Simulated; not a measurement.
# Co, beta-Sn type: geometry optimisation

All numbers below come from an electronic-structure code, DFT, revPBE, plane waves (420 eV) with PAW, scalar-relativistic. The PAW files were generated under PBE, with cores re-solved for the functional.

k-point mesh 15×15×10, Fermi-Dirac smearing 0.05 eV, starting moments 1.70 ×2 μB. Cell and atoms relax.

Starting structure:

```yaml
crystal:
  lattice:
    - [-2.1999784191, 2.1999784191, 1.2011882168]
    - [2.1999784191, -2.1999784191, 1.2011882168]
    - [2.1999784191, 2.1999784191, -1.2011882168]
  atoms:
    - { symbol: Co, position: [0.0, 0.0, 0.0], spin: 1.7 }
    - { symbol: Co, position: [0.75, 0.25, 0.5], spin: 1.7 }
hamiltonian:
  xc: revpbe
  pseudopotentials:
    kind: paw
    paw:
      Co: "pseudopotentials/Co.paw"
basis:
  ecutwfc: 420
  fft_grid_basis: typed
kpoints:
  mp_grid: { grid: [15, 15, 10], shift: [0, 0, 0] }
magnetization:
  spin_polarized: true
scf:
  occupations: { method: fermi_dirac, width: 0.05 }
relax:
  max_steps: 60
  f_tol: 0.01
  cell: {}
```

Q: What cell does the relaxation end in?

A: P6_3/mmc (spin ignored) with a = 2.510 Å, c = 4.063 Å (c/a = 1.619); 11.08 Å³ per atom against 11.63 at the start (-4.7 %).

The cell has left the beta-Sn structure type; it ends in P6_3/mmc.

Q: How much energy does the relaxation gain?

A: 553.0 meV per atom.

The k-point mesh keeps fewer symmetry operations than the starting structure has, so the cell can leave it.

Q: Which magnetic state does it end in?

A: ferromagnetic, net 1.64 μB per atom; moments 1.72 ×2 μB.

Cost: the revPBE relaxation behind this (2 atoms in its input) took 8.4 min on 2 threads (processor not recorded). The program was a development build.
